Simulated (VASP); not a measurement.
The system is Ni5C2, a slab with vacuum.

```
Ni C
1.0
     2.49200    0.00000    0.00000
    -1.24600    2.15814    0.00000
     0.00000    0.00000   23.25600
Ni C
5 2
Cartesian
  0.0000 0.0000 6.5000
  0.0000 1.4388 8.5340
  1.2460 0.7194 10.5680
  0.0000 0.0000 12.6020
  0.0000 1.4388 14.6360
  0.0000 1.4388 16.7560
  1.2460 0.7194 16.7560
```

The cell was built by a generator and needn't be a form met in nature.

Base run:

```yaml
Program: VASP 6.6.1
Functional: rev-vdW-DF2
Potentials_or_basis: VASP PAW PBE potentials, release 64 (Ni, C)
Cutoff: 520 eV
k_mesh: 12 × 12 × 1
Occupations: fermi-dirac, width 0.05 eV
Spin: collinear spin, ferromagnetic start
Starting_moments: "[1.0, 1.0, 1.0, 1.0, 1.0, 0.0, 0.0] μB"
```

Its results: band gap on the k mesh none (metal or under the smearing width); net moment 2.99 μB per cell; site moments Ni +0.64, +0.66, +0.62, +0.59, +0.50; C -0.02, +0.03 μB; largest force 0.305 eV/Å.

Problem. After a change of settings the same cell gave: band gap on the k mesh none (metal or under the smearing width); net moment 2.86 μB per cell; site moments Ni +0.61, +0.64, +0.60, +0.56, +0.49; C -0.02, +0.03 μB; largest force 0.229 eV/Å. Which change was it?
A. functional from rev-vdW-DF2 to optB86b-vdW
B. functional from rev-vdW-DF2 to optB88-vdW
C. functional from rev-vdW-DF2 to vdW-DF2

Solution. B.

Caveats: the PAW data sets were made with another functional, which shifts forces and pressure a little.

Wall times with 7 atoms in the input: vdW-DF single point, 13 min; vdW-DF2 single point, 14 min; rev-vdW-DF2 single point, 15 min; optB86b-vdW single point, 18 min; optB88-vdW single point, 26 min. They ran on one MPI rank of Intel Xeon Platinum 8488C (Sapphire Rapids). Launch command: `mpirun -np 1 vasp_std > vasp.out`. The times give a sense of scale, and aren't a controlled comparison. The hosts were shared with other jobs.
